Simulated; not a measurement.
All numbers below come from an electronic-structure code, DFT PBE, scalar-relativistic, plane waves, PAW. All cells share a 420 eV cutoff and Γ-centred k meshes spaced at most about 0.3 Å⁻¹ (2π included). No spin polarisation.

These are static total energies at zero pressure.

Question: Order these relaxed structures of ZnCd2Se3 by energy, lowest first, with the energy over the lowest of them.
A.

```
CELL_PARAMETERS angstrom
-2.12706 2.12706 9.13438
2.12706 -2.12706 9.13438
2.12706 2.12706 -9.13438
ATOMIC_POSITIONS crystal
Zn 0.50000 0.50000 0.00000
Cd 0.83805 0.83805 0.00000
Cd 0.16195 0.16195 0.00000
Se 0.42651 0.92651 0.50000
Se 0.07348 0.57349 0.50000
Se 0.75000 0.25000 0.50000
```

B.

```
CELL_PARAMETERS angstrom
4.26192 0.00000 0.00000
-2.13096 3.69093 0.00000
0.00000 0.00000 21.08848
ATOMIC_POSITIONS crystal
Zn 0.00000 0.00000 0.50479
Zn 0.00000 0.00000 0.83122
Cd 0.66667 0.33333 0.99570
Cd 0.66667 0.33333 0.34305
Cd 0.66667 0.33333 0.66946
Cd 0.00000 0.00000 0.16928
Se 0.66667 0.33333 0.12233
Se 0.66667 0.33333 0.47012
Se 0.66667 0.33333 0.79654
Se 0.00000 0.00000 0.29590
Se 0.00000 0.00000 0.62258
Se 0.00000 0.00000 0.94902
```

Answer: A (0 meV/atom), B (12 meV/atom). Forms: A I-4m2; B P3m1. Counting Se atoms around Cd and Zn (those within 1.25 times the shortest such distance or 1.15 times the sum of covalent radii, 1.27 where that leaves under three): A has Zn 4, Cd 4; B has Zn 4, Cd 4. Both come from invented guesses.

Cells relaxed within their symmetry can be saddle points. Some structure types and database cells were kept out of the candidates from the start, so a known form may be missing.
